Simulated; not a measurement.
# Equation of state of calcium, hcp

Level of theory: DFT, PBEsol, plane waves (420 eV) with PAW, scalar-relativistic. The PAW files were generated under PBE, with cores re-solved for the functional.

The cell is scaled uniformly from the relaxed one, with fractional coordinates and shape fixed. Energies are extrapolated to zero smearing, pressures are those at the given smearing. Magnetic state: spin not included.

```tsv
V (Å³/atom)	E − E₀ (meV/atom)	P (GPa)
35.927	39.0	2.81
37.560	16.2	1.71
39.193	3.7	0.78
40.827	0.0	0.00
42.460	3.6	-0.66
44.093	13.5	-1.22
45.726	28.6	-1.69
```

(1) Fit a third-order Birch-Murnaghan equation.

Answers

(1) V₀ = 40.79 Å³/atom, B₀ = 18.1 GPa, B₀′ = 3.2.

Timing: 7 timed runs behind this (PBEsol equation of state) took 1.5 to 3 s of wall time each (median 2.2 s), on 2 threads of Intel Xeon Platinum 8259CL (Skylake/Cascade Lake). Shared hosts; development build.
